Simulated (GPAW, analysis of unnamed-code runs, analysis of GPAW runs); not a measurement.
# Charge-transition level of the bond-centred H in GaP (PBE) (GPAW), part 2 of 4

Aim: the charge-transition level of the bond-centred H in GaP, to be set beside the measurement. Set-up: PBE, plane waves 500 eV, 32-site cell, PBE lattice, k: the single point 1/4 1/4 1/4 then 2x2x2 shifted, dielectric constants 9.1 and 11.1 (handbook). The model is a cell of 32 host atoms with 1 H put in. The level is the Fermi energy at which two charge states have equal formation energy, after a correction for the images of the charge. A local or semilocal functional is the cheapest first rung.

GPAW 26.7.0; PBE, plane waves 500 eV, 32-site cell, PBE lattice, k: the single point 1/4 1/4 1/4 then 2x2x2 shifted, dielectric constants 9.1 and 11.1 (handbook).

So far: Set-up; Relaxation, charge +1.

## Step 2: Relaxation, charge +1 (continued)

Level of this step: GPAW plane-wave PAW DFT, PBE; relaxation of all atoms of a defect supercell (GPAW).

Relaxation path (22 of 35):

```csv
step,energy less that of the first step (eV)
0,0.0000
2,-0.6768
3,-0.7945
5,-0.8716
6,-0.8836
8,-0.8929
10,-0.8971
11,-0.8984
13,-0.9007
15,-0.9016
16,-0.9019
18,-0.9026
19,-0.9029
21,-0.9034
23,-0.9041
24,-0.9045
26,-0.9055
28,-0.9061
29,-0.9062
31,-0.9067
32,-0.9070
34,-0.9074
```

The atoms that moved most (Å):

```csv
atom,dx,dy,dz,length
H33,0.288,-0.059,-0.074,0.303
Ga7,-0.077,-0.092,0.093,0.152
Ga12,0.066,-0.048,-0.092,0.123
Ga9,0.085,0.085,0.024,0.122
Ga16,-0.029,0.071,-0.085,0.114
P23,-0.058,0.033,0.060,0.090
P22,-0.069,-0.035,-0.032,0.084
Ga14,-0.022,-0.042,0.035,0.059
```

The relaxed structure:

```xyz
33
Lattice="-5.5438 5.5438 -5.5438 5.5438 5.5438 5.5438 5.5438 -5.5438 -5.5438" Properties=species:S:1:pos:R:3 pbc="T T T"
Ga   -0.0366   -0.0260    0.0019
Ga    5.5081   -2.7701   -2.7431
Ga    5.5432   -0.0179   -0.0242
Ga    5.5426    2.7995    2.7917
Ga    2.7559   -2.7589   -5.5533
Ga    2.7889   -0.0176   -2.7761
Ga    2.4293    2.4362    0.3383
Ga    2.7906    5.5515    2.7924
Ga    0.0699    0.0823   -5.5066
Ga   -0.0252    2.7995   -2.7764
Ga   -0.0258    5.5521   -0.0242
Ga    5.6130    2.7365   -2.8489
Ga   -2.7690    2.7659   -5.5525
Ga   -2.7801    5.5152   -2.7407
Ga    2.7765    2.7841   -5.5345
Ga    2.7277    5.6235   -2.8476
P     4.1566   -4.1231   -4.1898
P     4.1438   -1.3907   -1.3785
P     4.1850    1.3437    1.4306
P     4.1448    4.1539    4.1661
P     1.3808   -1.3818   -4.1554
P     1.3362    1.3452   -1.4177
P     1.3375    4.1938    1.4284
P     6.9253    1.3857   -1.3859
P    -1.3924    1.3932   -4.1533
P    -1.3985    4.1533   -1.3780
P     4.1508    1.3845   -4.1606
P     4.3758    4.3872   -1.6101
P    -4.1336    4.1659   -4.1898
P     1.4121    1.4222   -6.9352
P     1.3769    4.1604   -4.1608
P     1.3757    6.9364   -1.3850
H     3.5503    3.5723   -0.7789
```

Neighbours of H33 at the end:

```csv
atom,distance (Å)
P28,1.427
Ga7,1.948
Ga9,3.023
Ga16,3.027
Ga12,3.040
P23,3.187
P19,3.202
P22,3.205
```

From the first step to the last the energy fell by 0.907 eV, and the largest move was 0.30 Å (H33). Judged within 0.08 Å, the space group went from P1 to R3m.

## Step 3: Single point, charge +1

The relaxed structure is kept, and the final numbers are taken at the final level and k-points.

This step: GPAW plane-wave PAW DFT, PBE; single point of a defect supercell.

run.py

```python
import numpy as np
from ase.io import read, write
from ase.parallel import parprint, world
from gpaw import GPAW, PW

atoms = read('POSCAR')
calc = GPAW(mode=PW(500),
            xc='PBE',
            kpts={'size': (2, 2, 2), 'gamma': False},
            charge=1,
            occupations={'name': 'fermi-dirac', 'width': 0.01},
            nbands=72,
            convergence={'density': 1e-05, 'bands': 69},
            maxiter=150,
            symmetry={'point_group': False},
            txt='gpaw.txt')
atoms.calc = calc
energy = atoms.get_potential_energy()
forces = atoms.get_forces()
parprint(f'Energy: {energy:.6f} eV, largest force {np.linalg.norm(forces, axis=1).max():.4f} eV/A')
calc.write('gs.gpw')
write('final.xyz', atoms)
for s in range(calc.get_number_of_spins()):
    parprint('Levels (eV), spin', s, calc.get_eigenvalues(kpt=0, spin=s)[-16:].round(3))
field = calc.get_electrostatic_potential()
if world.rank == 0:
    np.save('potential.npy', field)
field = calc.get_pseudo_density()
if world.rank == 0:
    np.save('density.npy', field)
```

POSCAR

```
Ga P  H 
 1.0000000000000000
    -5.5437586721291598    5.5437586721291625   -5.5437586721291554
     5.5437586721291590    5.5437586721291625    5.5437586721291554
     5.5437586721291581   -5.5437586721291634   -5.5437586721291563
 Ga  P   H  
  16  16   1
Direct
 -0.0025123586403610 -0.0056406486734730 -0.0034681605273802
 -0.0024362036298404  0.2469436759364236  0.7441833102766565
[... 4 atom lines left out ...]
  0.1892063466386692  0.4388220851369919  0.1885835201045060
[... 1 atom line left out ...]
  0.5040723253428978  0.0137217048033559  0.5029554441137187
[... 1 atom line left out ...]
  0.5029319654582250  0.4984229569536396 -0.0001424313442737
  0.5037582595433248  0.7530498686726990  0.7631931420952419
[... 3 atom lines left out ...]
  0.7640208106990480  0.7532080366327165  0.5028498307501817
[... 2 atom lines left out ...]
 -0.0078322484018458  0.4986414017077537  0.2484235392358926
[... 2 atom lines left out ...]
  0.2491919493078205  0.2418423184148235  0.2483776804575738
  0.2494075124429920  0.4988693941357706 -0.0082055682237211
[... 4 atom lines left out ...]
  0.5409095574588412  0.7903505895788239  0.5398828055137007
[... 2 atom lines left out ...]
  0.7505057716377926  0.4994189310438826  0.4994565246716589
  0.7505205215583491  0.7496751176948004  0.2489912740862254
  0.3924412954585610  0.6423978180912105  0.3904514207810323
```

The run is started by

```
$ OMP_NUM_THREADS=1 mpirun -n 4 gpaw python run.py > stdout
```

The log of the run:

```text
__  _  _
 | _ |_)|_||  |
 |__||  | ||/\| - 26.7.0

Input parameters:
  mode=PW(ecut=500.0),
  charge=1,
  convergence={'density': 1e-05, 'bands': 69},
  kpts=MonkhorstPack(size=(2, 2, 2), gamma=False),
  maxiter=150,
  nbands=72,
  occupations=Occupations(name='fermi-dirac', width=0.01),
  symmetry=Symmetry(point_group=False),
  xc=XC(name='PBE')

Diagonalizing LCAO Hamiltonian
Converting LCAO to pw mode

                                P
                              Ga

                                   Ga
                          P
                       Ga      P
                           Ga
                   P           H
                Ga  Ga        Ga Ga
                        P             P
                     Ga            Ga
            P             P  P
                 P         Ga
               Ga           Ga PGa
                      P
                    Ga
                        P  P
                         Ga

Atoms  # Å, Bohr magnetons
|    | symbol |         x |         y |         z |    initial magnetic moments |
|----|--------|-----------|-----------|-----------|-----------------------------|
|  0 |     Ga | -0.036569 | -0.025972 |  0.001884 | ( 0.0000,  0.0000,  0.0000) |
|  1 |     Ga |  5.508075 | -2.770082 | -2.743071 | ( 0.0000,  0.0000,  0.0000) |
|  2 |     Ga |  5.543188 | -0.017948 | -0.024238 | ( 0.0000,  0.0000,  0.0000) |
|  3 |     Ga |  5.542570 |  2.799549 |  2.791691 | ( 0.0000,  0.0000,  0.0000) |
|  4 |     Ga |  2.755905 | -2.758869 | -5.553264 | ( 0.0000,  0.0000,  0.0000) |
|  5 |     Ga |  2.788898 | -0.017590 | -2.776106 | ( 0.0000,  0.0000,  0.0000) |
|  6 |     Ga |  2.429271 |  2.436177 |  0.338348 | ( 0.0000,  0.0000,  0.0000) |
|  7 |     Ga |  2.790618 |  5.551488 |  2.792371 | ( 0.0000,  0.0000,  0.0000) |
|  8 |     Ga |  0.069878 |  0.082262 | -5.506649 | ( 0.0000,  0.0000,  0.0000) |
|  9 |     Ga | -0.025243 |  2.799454 | -2.776408 | ( 0.0000,  0.0000,  0.0000) |
| 10 |     Ga | -0.025786 |  5.552060 | -0.024207 | ( 0.0000,  0.0000,  0.0000) |
| 11 |     Ga |  5.612971 |  2.736482 | -2.848946 | ( 0.0000,  0.0000,  0.0000) |
| 12 |     Ga | -2.769048 |  2.765941 | -5.552512 | ( 0.0000,  0.0000,  0.0000) |
| 13 |     Ga | -2.780058 |  5.515203 | -2.740747 | ( 0.0000,  0.0000,  0.0000) |
| 14 |     Ga |  2.776532 |  2.784119 | -5.534489 | ( 0.0000,  0.0000,  0.0000) |
| 15 |     Ga |  2.727735 |  5.623472 | -2.847622 | ( 0.0000,  0.0000,  0.0000) |
| 16 |      P |  4.156580 | -4.123079 | -4.189846 | ( 0.0000,  0.0000,  0.0000) |
| 17 |      P |  4.143765 | -1.390667 | -1.378460 | ( 0.0000,  0.0000,  0.0000) |
| 18 |      P |  4.184968 |  1.343727 |  1.430568 | ( 0.0000,  0.0000,  0.0000) |
| 19 |      P |  4.144815 |  4.153852 |  4.166060 | ( 0.0000,  0.0000,  0.0000) |
| 20 |      P |  1.380816 | -1.381821 | -4.155402 | ( 0.0000,  0.0000,  0.0000) |
| 21 |      P |  1.336201 |  1.345230 | -1.417690 | ( 0.0000,  0.0000,  0.0000) |
| 22 |      P |  1.337467 |  4.193756 |  1.428446 | ( 0.0000,  0.0000,  0.0000) |
| 23 |      P |  6.925326 |  1.385735 | -1.385874 | ( 0.0000,  0.0000,  0.0000) |
| 24 |      P | -1.392380 |  1.393211 | -4.153257 | ( 0.0000,  0.0000,  0.0000) |
| 25 |      P | -1.398454 |  4.153309 | -1.378037 | ( 0.0000,  0.0000,  0.0000) |
| 26 |      P |  4.150763 |  1.384469 | -4.160591 | ( 0.0000,  0.0000,  0.0000) |
| 27 |      P |  4.375821 |  4.387205 | -1.610139 | ( 0.0000,  0.0000,  0.0000) |
| 28 |      P | -4.133559 |  4.165862 | -4.189821 | ( 0.0000,  0.0000,  0.0000) |
| 29 |      P |  1.412065 |  1.422204 | -6.935249 | ( 0.0000,  0.0000,  0.0000) |
| 30 |      P |  1.376902 |  4.160414 | -4.160831 | ( 0.0000,  0.0000,  0.0000) |
| 31 |      P |  1.375661 |  6.936375 | -1.385034 | ( 0.0000,  0.0000,  0.0000) |
| 32 |      H |  3.550267 |  3.572330 | -0.778870 | ( 0.0000,  0.0000,  0.0000) |

Unit cell  # Å
| periodic |         x |         y |         z |  lengths |     angles |
|----------|-----------|-----------|-----------|----------|------------|
|      yes | -5.543759 |  5.543759 | -5.543759 | 9.602072 | 109.471221 |
|      yes |  5.543759 |  5.543759 |  5.543759 | 9.602072 | 109.471221 |
|      yes |  5.543759 | -5.543759 | -5.543759 | 9.602072 | 109.471221 |

Number of symmetries: 1
Symmetry operations  # r_c * U_cc + t_c -> r_c
|   | kind |            matrix            |
|---|------|------------------------------|
| 0 |  E   |  1, 0, 0,  0, 1, 0,  0, 0, 1 |

BZ-sampling:
  Number of BZ points: 8
  Number of IBZ points: 4

  Monkhorst-Pack size: [2, 2, 2]
  Monkhorst-Pack shift: [0, 0, 0]

K-points  # in reciprocal-cell coordinates
|   |                                coordinates |     weight |
|---|--------------------------------------------|------------|
| 0 | (  0.25000000,  -0.25000000,  -0.25000000) | 0.25000000 |
| 1 | (  0.25000000,  -0.25000000,   0.25000000) | 0.25000000 |
| 2 | (  0.25000000,   0.25000000,  -0.25000000) | 0.25000000 |
| 3 | (  0.25000000,   0.25000000,   0.25000000) | 0.25000000 |

Plane wave coefficients: 17304
Cutoff: 500.0 eV

Spin-components: 1 (collinear spins)
Bands:           72
Projectors:      163
Spin-degeneracy: 2
Datatype:        complex128

Density:
  Valence electrons: 129.0
  Components: 1
[...]
|   4s |  2.000 |      -8.945 |    1.164 |
    |   4p |  1.000 |      -2.580 |    1.164 |
    |    s |        |      18.266 |    1.164 |
    |    p |        |      24.631 |    1.164 |
    |    d |        |       0.000 |    1.164 |

    Using partial waves for Ga as LCAO basis

  P:
    name:    Phosphorus
    Z:       15.0
    valence: 5
    core:    10
    charge:  0.0  # [|e|]
    compensation charges:
      type: gauss
      rc: 0.30  # [Å]
      lmax: 2
    cutoffs:
      filter: 1.69  # [Å]
      core: 1.81  # [Å]
    projectors
    | kind |    occ | energy [eV] | rcut [Å] |
    |------|--------|-------------|----------|
    |   3s |  2.000 |     -13.968 |    0.953 |
    |   3p |  3.000 |      -5.506 |    0.953 |
    |    s |        |      13.244 |    0.953 |
    |    p |        |      21.705 |    0.953 |
    |    d |        |       0.000 |    0.953 |

    Using partial waves for P as LCAO basis

  H:
    name:    Hydrogen
    Z:       1.0
    valence: 1
    core:    0
    charge:  0.0  # [|e|]
    compensation charges:
      type: gauss
      rc: 0.15  # [Å]
      lmax: 2
    cutoffs:
      filter: 0.85  # [Å]
      core: 0.53  # [Å]
    projectors
    | kind |    occ | energy [eV] | rcut [Å] |
    |------|--------|-------------|----------|
    |   1s |  1.000 |      -6.494 |    0.476 |
    |    s |        |      20.717 |    0.476 |
    |    p |        |       0.000 |    0.476 |

    Using partial waves for H as LCAO basis

Reference energy: -995013.853165  # eV

eigensolver:
  PPCG
  Converge bands: 69
  niter=2

density mixing:
  MSR1-Mixer
  Pratt-step length: 0.05
  Maximum mixing coefficient: 0.75
  Old densities: 10
  SVD Regularization: 0.005
  Good broyden scale: 1.0
  Trust region scale: 1.0
  Backstep threshold: 4.0
  History deletion threshold: 6.0
  Fourier metric: weight=20.0, sigma=0.015

occupation numbers:
  Fermi-Dirac:
    width: 0.0100  # eV

poisson solver:
  ecut: 4000.0  # eV
  uniform background charge: 1.0  # electrons

xc functional:
  name: PBE with 2 nearest neighbor stencil

convergence criteria:
- Maximum integral of absolute [dens]ity change: 1e-05 electrons / valence electron
- Maximum [total energy] change in last 3 cyles: 0.0005 eV / valence electron
- Maximum integral of absolute [eigenst]ate change: 4e-08 eV^2 / valence electron
maximum number of iterations: 150

SCF iterations
|iter     | |      energy | eigst |  dens |
|---------|-|-------------|-------|-------|
|iter:   1| | -155.562065 | -0.08 |       |
|iter:   2| | -155.074277 | -1.58 | -0.82 |
|iter:   3| | -152.773509 | -1.56 | -0.86 |
|iter:   4| | -152.474859 | -1.69 | -1.29 |
|iter:   5| | -152.413872 | -2.23 | -1.83 |
|iter:   6| | -152.413002c| -2.89 | -2.18 |
|iter:   7| | -152.414135c| -3.15 | -2.59 |
|iter:   8| | -152.414119c| -3.33 | -3.14 |
|iter:   9| | -152.414096c| -3.48 | -3.54 |
|iter:  10| | -152.414099c| -3.64 | -4.07 |
|iter:  11| | -152.414099c| -3.83 | -4.51 |
|iter:  12| | -152.414099c| -4.02 | -4.98 |
|iter:  13| | -152.414099c| -4.19 | -5.30c|
|iter:  14| | -152.414099c| -4.44 | -5.63c|
|iter:  15| | -152.414099c| -4.62 | -6.24c|
|iter:  16| | -152.414099c| -4.89 | -6.71c|
|iter:  17| | -152.414099c| -5.03 | -7.04c|
|iter:  18| | -152.414099c| -5.29 | -7.41c|
|iter:  19| | -152.414099c| -5.43 | -7.77c|
|iter:  20| | -152.414099c| -5.68 | -8.13c|
|iter:  21| | -152.414099c| -5.80 | -8.48c|
|iter:  22| | -152.414099c| -6.03 | -8.96c|
|iter:  23| | -152.414099c| -6.14 | -9.30c|
|iter:  24| | -152.414099c| -6.33 | -9.68c|
|iter:  25| | -152.414099c| -6.44 |-10.07c|
|iter:  26| | -152.414099c| -6.60 |-10.42c|
|iter:  27| | -152.414099c| -6.71 |-10.76c|
|iter:  28| | -152.414099c| -6.86 |-11.28c|
|iter:  29| | -152.414099c| -6.94 |-11.58c|
|iter:  30| | -152.414099c| -7.10 |-12.01c|
|iter:  31| | -152.414099c| -7.20 |-12.45c|
|iter:  32| | -152.414099c| -7.33 |-12.69c|
|iter:  33| | -152.414099c| -7.43c|-13.00c|

Converged in 33 steps
Energy contributions relative to reference atoms: (reference = -995013.853165)

Energy contributions:
  Kinetic:         285.153522
  Coulomb:        -265.843115
  Zero:              0.226591
  External:          0.000000
  Xc:             -171.951098
  Entropy:          -0.000000
  Spinorbit:         0.000000
  ----------------------------
  Free energy:    -152.414099
  Extrapolated:   -152.414099

dipole moment: (58.706284, -52.470549, -114.762608)  # |e|*Ang

Fermi level: 4.837
Eigenvalues  # (at kpt = [0.250, -0.250, -0.250])
| band index |      eig [eV] | occ [0-2] |
|------------|---------------|-----------|
|          0 |        -7.516 |     2.000 |
|        ... |               |           |
|         56 |         3.227 |     2.000 |
|         57 |         3.283 |     2.000 |
|         58 |         3.306 |     2.000 |
|         59 |         3.339 |     2.000 |
|         60 |         3.347 |     2.000 |
|         61 |         3.470 |     2.000 |
|         62 |         3.796 |     2.000 |
|         63 |         3.828 |     2.000 |
|         64 |         6.004 |     0.000 |
|         65 |         6.473 |     0.000 |
|         66 |         6.749 |     0.000 |
|         67 |         6.944 |     0.000 |
|         68 |         6.991 |     0.000 |
|         69 |         7.035 |     0.000 |
|         70 |         7.158 |     0.000 |
|         71 |         7.233 |     0.000 |

Gap: 2.127 eV
Transition (v -> c):
  (s=0, k=3, n=63, [0.25, 0.25, 0.25]) -> (s=0, k=3, n=64, [0.25, 0.25, 0.25])
No difference between direct/indirect transitions

Forces  # eV/Ang
|        x |        y |        z |
|----------|----------|----------|
|  0.01497 |  0.00974 |  0.00445 |  # Ga   0
|  0.00973 | -0.00038 | -0.01116 |  # Ga   1
| -0.01887 |  0.01819 |  0.00988 |  # Ga   2
| -0.01638 | -0.01085 | -0.01504 |  # Ga   3
| -0.00774 |  0.00102 | -0.00124 |  # Ga   4
| -0.01160 |  0.01462 |  0.00866 |  # Ga   5
|  0.04104 |  0.03569 | -0.04075 |  # Ga   6
| -0.01724 | -0.00816 | -0.01378 |  # Ga   7
| -0.01097 | -0.00992 |  0.00122 |  # Ga   8
|  0.01592 | -0.01074 |  0.01364 |  # Ga   9
[...]
|  0.00300 |  0.02782 |  0.00903 |  # P   28
|  0.00264 | -0.00531 | -0.02470 |  # P   29
|  0.00981 | -0.00229 | -0.00218 |  # P   30
|  0.01243 |  0.00399 | -0.00619 |  # P   31
| -0.09109 | -0.09464 |  0.08986 |  # H   32

# Writing to gs.gpw (mode='')
```

Hardware: 4 MPI ranks of Arm Neoverse V2, shared host.

(Part 2 of 4 ends here.)

[Logs are printed without paths, hosts, clocks, repeated set-up lines and the standing remarks that a program may print on its own settings, such as how far it seeks lower states.]

[Hosts, paths, dates, database ids (printed as entryN), source tags and the programs' standing remarks are cut or masked in the printed files.]

[For some hosts the program warned that the k-mesh of the response run may be too coarse for force constants and the static dielectric constant; such warnings are not shown here.]
